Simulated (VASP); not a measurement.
# Ga2AsP (R3m) in VASP: a series of runs, part 2 of 2

VASP 6.6.1. Earlier steps stand in the parts before.

**3. Band structure, LDA**

This run uses another cell than the first one, of 20.84 Å³/atom, 0.967 times its volume.

Contents of POSCAR:

```
Ga2AsP                                  
1.0
    0.0000000000     -2.7600853377     -2.7600853377
   -2.7600853377      0.0000000000     -2.7600853377
    2.7280514722      2.7280514722     -5.4881368099
  Ga              P               As            
     2     1     1
Direct
     0.5026915142392381    0.5026915142392381    0.4919254572822858
     0.9976251605890188    0.9976251605890188    0.0071245182329433
     0.8746629606977802    0.8746629606977802    0.3760111179066596
     0.3750203644739629    0.3750203644739629    0.8749389065781112
```

Contents of INCAR.step1:

```
ALGO     = Fast           # electronic algorithm
EDIFF    = 1E-7           # SCF threshold, eV
ENCUT    = 300            # plane-wave cutoff, eV
GGA      = CA             # functional
ISIF     = 2              # what is computed and relaxed
ISMEAR   = 0              # smearing method
LASPH    = T              # aspherical terms in the spheres
LCHARG   = T              # write CHGCAR
LREAL    = F              # projectors in reciprocal space
LWAVE    = F              # write WAVECAR
NBANDS   = 26             # bands
NELM     = 60             # most SCF steps
PREC     = Accurate       # precision mode
SIGMA    = 0.02           # smearing width, eV
```

Contents of KPOINTS.step1:

```
k-points
0
Gamma
  4 4 4
```

Contents of INCAR.step2:

```
ALGO     = Fast           # electronic algorithm
EDIFF    = 1E-7           # SCF threshold, eV
ENCUT    = 300            # plane-wave cutoff, eV
GGA      = CA             # functional
ICHARG   = 11             # starting density
ISIF     = 2              # what is computed and relaxed
ISMEAR   = 0              # smearing method
LASPH    = T              # aspherical terms in the spheres
LCHARG   = F              # write CHGCAR
LREAL    = F              # projectors in reciprocal space
LWAVE    = F              # write WAVECAR
NBANDS   = 26             # bands
NELM     = 60             # most SCF steps
PREC     = Accurate       # precision mode
SIGMA    = 0.05           # smearing width, eV
```

Contents of KPOINTS.step2:

```
path GLB1,BZGX,QFP1Z,LP
10
line-mode
reciprocal
 0.0000000000  0.0000000000  0.0000000000  G
 0.0000000000 -0.5000000000  0.0000000000  L

 0.0000000000 -0.5000000000  0.0000000000  L
 0.3750000000 -0.3125000000  0.1875000000  B1

 0.3125000000 -0.3125000000  0.5000000000  B
 0.0000000000  0.0000000000  0.5000000000  Z

 0.0000000000  0.0000000000  0.5000000000  Z
 0.0000000000  0.0000000000  0.0000000000  G

 0.0000000000  0.0000000000  0.0000000000  G
 0.3437500000 -0.3437500000  0.0000000000  X

 0.3437500000 -0.3125000000  0.3437500000  Q
 0.5000000000  0.0000000000  0.5000000000  F

 0.5000000000  0.0000000000  0.5000000000  F
 0.4687500000  0.0000000000  0.6562500000  P1

 0.4687500000  0.0000000000  0.6562500000  P1
 0.0000000000  0.0000000000  0.5000000000  Z

 0.0000000000 -0.5000000000  0.0000000000  L
 0.0000000000 -0.4687500000  0.3437500000  P
```

Potentials or basis: VASP PAW LDA potentials, release 64 (Ga_d, P, As).

Command:

```console
cat potpaw_LDA.64/Ga_d/POTCAR potpaw_LDA.64/P/POTCAR potpaw_LDA.64/As/POTCAR > POTCAR
cp INCAR.step1 INCAR
cp KPOINTS.step1 KPOINTS
mpirun -np 1 vasp_std > vasp.out
cp INCAR.step2 INCAR
cp KPOINTS.step2 KPOINTS
mpirun -np 1 vasp_std > vasp.out
```

OUTCAR:

```text
EDIFF = 1E-7
   ENCUT = 300
   GGA = CA
   ICHARG = 11
   ISIF = 2
   ISMEAR = 0
   LASPH = T
   LREAL = F
   NELM = 60
   PREC = Accurate

 ion  position               nearest neighbor table
   1  0.503  0.503  0.492-   3 2.37   3 2.37   3 2.37   4 2.42
   2  0.998  0.998  0.007-   3 2.33   4 2.40   4 2.40   4 2.40
   3  0.875  0.875  0.376-   2 2.33   1 2.37   1 2.37   1 2.37
   4  0.375  0.375  0.875-   2 2.40   2 2.40   2 2.40   1 2.42

  LATTYP: Found a trigonal (rhomboedric) cell.
 ALAT       =     6.7085151348
 COS(alpha) =     0.8307252379

  Lattice vectors:

 A1 = (   2.7280514722,   5.4881368099,  -2.7280514722)
 A2 = (   5.4881368099,   2.7280514722,  -2.7280514722)
 A3 = (   2.7280514722,   2.7280514722,  -5.4881368099)

Analysis of symmetry for initial positions (statically):
=====================================================================
 Subroutine PRICEL returns:
 Original cell was already a primitive cell.

 Routine SETGRP: Setting up the symmetry group for a
 trigonal (rhombohedral) supercell.

 Subroutine GETGRP returns: Found  6 space group operations
 (whereof  6 operations were pure point group operations)
 out of a pool of 12 trial point group operations.

The static configuration has the point symmetry C_3v.

Analysis of symmetry for dynamics (positions and initial velocities):
=====================================================================
 Subroutine PRICEL returns:
 Original cell was already a primitive cell.

 Routine SETGRP: Setting up the symmetry group for a
 trigonal (rhombohedral) supercell.

 Subroutine GETGRP returns: Found  6 space group operations
 (whereof  6 operations were pure point group operations)
 out of a pool of 12 trial point group operations.

The dynamic configuration has the point symmetry C_3v.

 Subroutine INISYM returns: Found  6 space group operations
 (whereof  6 operations are pure point group operations),
 and found     1 'primitive' translations

----------------------------------------------------------------------------------------

                                     Primitive cell

  volume of cell :      83.3740

  direct lattice vectors                    reciprocal lattice vectors
     0.000000000 -2.760085338 -2.760085338     0.090311790 -0.271995848 -0.090311790
    -2.760085338  0.000000000 -2.760085338    -0.271995848  0.090311790 -0.090311790
     2.728051472  2.728051472 -5.488136810     0.091372267  0.091372267 -0.091372267

  length of vectors
     3.903350118  3.903350118  6.708515135     0.300489900  0.300489900  0.158261409

  position of ions in fractional coordinates (direct lattice)
     0.502691514  0.502691514  0.491925457
     0.997625161  0.997625161  0.007124518
     0.874662961  0.874662961  0.376011118
     0.375020364  0.375020364  0.874938907

  ion indices of the primitive-cell ions
   primitive index   ion index
                 1           1
                 2           2
                 3           3
                 4           4

----------------------------------------------------------------------------------------

 KPOINTS: path GLB1,BZGX,QFP1Z,LP

Interpolating k-points between supplied coordinates.

 Line segments in fractional coordinates (reciprocal lattice):
    0.000000  0.000000  0.000000  ...  0.000000 -0.500000  0.000000
    0.000000 -0.500000  0.000000  ...  0.375000 -0.312500  0.187500
    0.312500 -0.312500  0.500000  ...  0.000000  0.000000  0.500000
    0.000000  0.000000  0.500000  ...  0.000000  0.000000  0.000000
    0.000000  0.000000  0.000000  ...  0.343750 -0.343750  0.000000
    0.343750 -0.312500  0.343750  ...  0.500000  0.000000  0.500000
    0.500000  0.000000  0.500000  ...  0.468750  0.000000  0.656250
    0.468750  0.000000  0.656250  ...  0.000000  0.000000  0.500000
    0.000000 -0.500000  0.000000  ...  0.000000 -0.468750  0.343750

 Generated    10 points on each line segment, for a total of     90 k-points:

 Following reciprocal coordinates:
            Coordinates               Weight
  0.000000  0.000000  0.000000      0.011111
  0.000000 -0.055556  0.000000      0.011111
  0.000000 -0.111111  0.000000      0.011111
  0.000000 -0.166667  0.000000      0.011111
  0.000000 -0.222222  0.000000      0.011111
  0.000000 -0.277778  0.000000      0.011111
[... 16 lines left out ...]
  0.243056 -0.243056  0.500000      0.011111
  0.208333 -0.208333  0.500000      0.011111
 [... further k-points ...]
   k-points           NKPTS =     90   k-points in BZ     NKDIM =     90   number of bands    NBANDS=     26
   number of dos      NEDOS =    301   number of ions     NIONS =      4
   total plane-waves  NPLWV =  23040
   dimension x,y,z NGX =    24 NGY =   24 NGZ =   40
   dimension x,y,z NGXF=    48 NGYF=   48 NGZF=   80
   ions per type =               2   1   1
   NGX,Y,Z   is equivalent  to a cutoff of  10.22, 10.22,  9.91 a.u.
   NGXF,Y,Z  is equivalent  to a cutoff of  20.44, 20.44, 19.83 a.u.
 SYSTEM =  unknown system
   PREC   = accura    normal or accurate (medium, high low for compatibility)
   ISTART =      0    job   : 0-new  1-cont  2-samecut
   ICHARG =     11    charge: 1-file 2-atom 10-const
   ISPIN  =      1    spin polarized calculation?
   LNONCOLLINEAR =      F non collinear calculations
   LSORBIT =      F    spin-orbit coupling
   LASPH  =      T    aspherical Exc in radial PAW
   ENCUT  =  300.0 eV  22.05 Ry    4.70 a.u.   5.51  5.51  9.47*2*pi/ulx,y,z
   NELM   =     60;   NELMIN=  2; NELMDL=  0     # of ELM steps
   EDIFF  = 0.1E-06   stopping-criterion for ELM
   LREAL  =      F    real-space projection
   EDIFFG = 0.1E-05   stopping-criterion for IOM
   NSW    =      0    number of steps for IOM
   IBRION =     -1    ionic relax: 0-MD 1-quasi-New 2-CG
   NFREE  =      0    steps in history (QN), initial steepest desc. (CG)
   ISIF   =      2    stress and relaxation
   ISYM   =      2    0-nonsym 1-usesym 2-fastsym
   POTIM  = 0.5000    time-step for ionic-motion
   TEBEG  =    0.0;   TEEND  =   0.0 temperature during run
   PSTRESS=    0.0 pullay stress
   NELECT =      36.0000    total number of electrons
   NUPDOWN=      -1.0000    fix difference up-down
   EMIN   =  10.00;   EMAX   =-10.00  energy-range for DOS
   EFERMI =   0.00;   METHOD = LEGACY
   ISMEAR =     0;   SIGMA  =   0.05  broadening in eV -4-tet -1-fermi 0-gaus
   EFERMI_NEDOS =   21; number of points for ismear=-14 and -15
   IALGO  =     68    algorithm
   IMIX   =      4    mixing-type and parameters
     AMIX     =   0.40;   BMIX     =  1.00
     AMIX_MAG =   1.60;   BMIX_MAG =  1.00
  volume/ion in A,a.u.               =      20.84       140.66
  Fermi-wavevector in a.u.,A,eV,Ry     =   1.237368  2.338286 20.831594  1.531079
  Thomas-Fermi vector in A             =   2.371938
   LORBIT       =      0    0 simple, 1 ext, 2 COOP (PROOUT), +10 PAW based schemes
   GGA     = CA    functional components
   LHFCALC =     F    Hartree Fock is set to
   AEXX    =    0.0000 exact exchange contribution
   IVDW    =     0    specifies the selected vdW correction
   LEPSILON=     F    determine dielectric tensor
   LRPA    =     F    only Hartree local field effects (RPA)
 non-spin polarized calculation
 RMM-DIIS sequential band-by-band and
 Gauss-broadening in eV      SIGMA  =   0.05
  energy-cutoff  :      300.00
  volume of cell :       83.37
 maximum number of plane-waves:      1017
 NGX is ok and might be reduce to    24

 number of electron      35.9999974 magnetization

 Free energy of the ion-electron system (eV)
  ---------------------------------------------------
  ext. energy  EPLUGINS =         0.00000000
  ---------------------------------------------------
  free energy    TOTEN  =       -17.83356266 eV

  energy without entropy =      -17.83356266  energy(sigma->0) =      -17.83356266

 E-fermi :   4.7177     XC(G=0): -10.1474

 val. band max:        4.4924226566   @ k =   0.0000   0.0000   0.0000
 cond. band min:       5.4705043332   @ k =   0.0000   0.0000   0.0000
 fundamental gap:      0.9780816766
 Fermi energy:         4.7177447969

 k-point     1 :       0.0000    0.0000    0.0000
  band No.  band energies     occupation
      1     -10.5884      2.00000
      2     -10.5157      2.00000
      3     -10.5157      2.00000
      4     -10.4399      2.00000
      5     -10.4399      2.00000
      6     -10.4246      2.00000
[... 685 lines left out ...]
     25      11.3908      0.00000
     26      11.6193      0.00000

 [... further k-points ...]

------------------------ aborting loop because EDIFF is reached ----------------------------------------

  FORCE on cell =-STRESS in cart. coord.  units (eV):
  Direction    XX          YY          ZZ          XY          YZ          ZX
  --------------------------------------------------------------------------------------
  -------------------------------------------------------------------------------------
  Total        2.4226941      2.4226941      2.4226941     -0.7872555      0.7872555      0.7872555
  in kB       46.5563087     46.5563087     46.5563087    -15.1284937     15.1284937     15.1284937
  external PRESSURE =      46.5563087 kB  Pullay stress =       0.0000000 kB

 VOLUME and BASIS-vectors are now :
 -----------------------------------------------------------------------------
  energy-cutoff  :      300.00
  volume of cell :       83.37
      direct lattice vectors                 reciprocal lattice vectors
     0.000000000 -2.760085338 -2.760085338     0.090311790 -0.271995848 -0.090311790
    -2.760085338  0.000000000 -2.760085338    -0.271995848  0.090311790 -0.090311790
     2.728051472  2.728051472 -5.488136810     0.091372267  0.091372267 -0.091372267

 POSITION                                       TOTAL-FORCE (eV/Angst)
 -----------------------------------------------------------------------------------
     -0.04547     -0.04547     -5.47470         0.119988      0.119988     -0.119988
     -2.73409     -2.73409     -5.54616         0.117901      0.117901     -0.117901
     -1.38837     -1.38837     -6.89189        -0.114722     -0.114722      0.114722
      1.35179      1.35179     -6.87196        -0.123167     -0.123167      0.123167
 -----------------------------------------------------------------------------------
    total drift:                               -0.026410     -0.026410      0.035394

  FREE ENERGIE OF THE ION-ELECTRON SYSTEM (eV)
  ---------------------------------------------------
  free  energy   TOTEN  =       -17.8335626635 eV

  energy  without entropy=      -17.8335626635  energy(sigma->0) =      -17.83356266
```

Wall time 34 s (1 thread of Intel Xeon 6975P-C (Granite Rapids), shared host); peak memory 0.19 GiB.

What came out:

* Band gap on the k mesh: 0.98 eV, direct
* Band gap along the path: 0.98 eV, direct

Levels at the corners of the path, in eV from the valence-band top:
| point | band 16 | band 17 | band 18 | band 19 | band 20 | band 21 |
| --- | --- | --- | --- | --- | --- | --- |
| Γ | -0.04 | 0.00 | 0.00 | 0.98 | 1.19 | 3.56 |
| L | -3.39 | -2.45 | -1.99 | 1.85 | 2.34 | 4.78 |
| L | -3.39 | -2.45 | -1.99 | 1.85 | 2.34 | 4.78 |
| B1 | -3.89 | -2.38 | -2.18 | 2.39 | 2.57 | 5.08 |
| B | -3.89 | -2.38 | -2.18 | 2.39 | 2.57 | 5.08 |
| Z | -1.11 | -0.50 | -0.50 | 1.34 | 1.84 | 4.26 |
| Z | -1.11 | -0.50 | -0.50 | 1.34 | 1.84 | 4.26 |
| Γ | -0.04 | 0.00 | 0.00 | 0.98 | 1.19 | 3.56 |
| Γ | -0.04 | 0.00 | 0.00 | 0.98 | 1.19 | 3.56 |
| X | -3.79 | -2.53 | -2.14 | 2.12 | 3.61 | 4.24 |
| Q | -3.79 | -2.53 | -2.14 | 2.12 | 3.61 | 4.24 |
| F | -2.84 | -1.21 | -1.21 | 1.16 | 1.26 | 1.58 |
| F | -2.84 | -1.21 | -1.21 | 1.16 | 1.26 | 1.58 |
| P1 | -2.84 | -1.98 | -1.37 | 1.32 | 1.83 | 2.05 |
| P1 | -2.84 | -1.98 | -1.37 | 1.32 | 1.83 | 2.05 |
| Z | -1.11 | -0.50 | -0.50 | 1.34 | 1.84 | 4.26 |
| L | -3.39 | -2.45 | -1.99 | 1.85 | 2.34 | 4.78 |
| P | -2.84 | -1.98 | -1.37 | 1.32 | 1.83 | 2.05 |

Caveat: the k mesh is coarse (spacing up to 0.47 Å⁻¹), so the values aren't converged; the cutoff is under 1.25 times the usual one of these potentials, so pressure, stress and relaxed cells hold a basis-set (Pulay) error; the log is that of the step along the path at fixed density, whose energy, stress, charges and moments have no meaning.
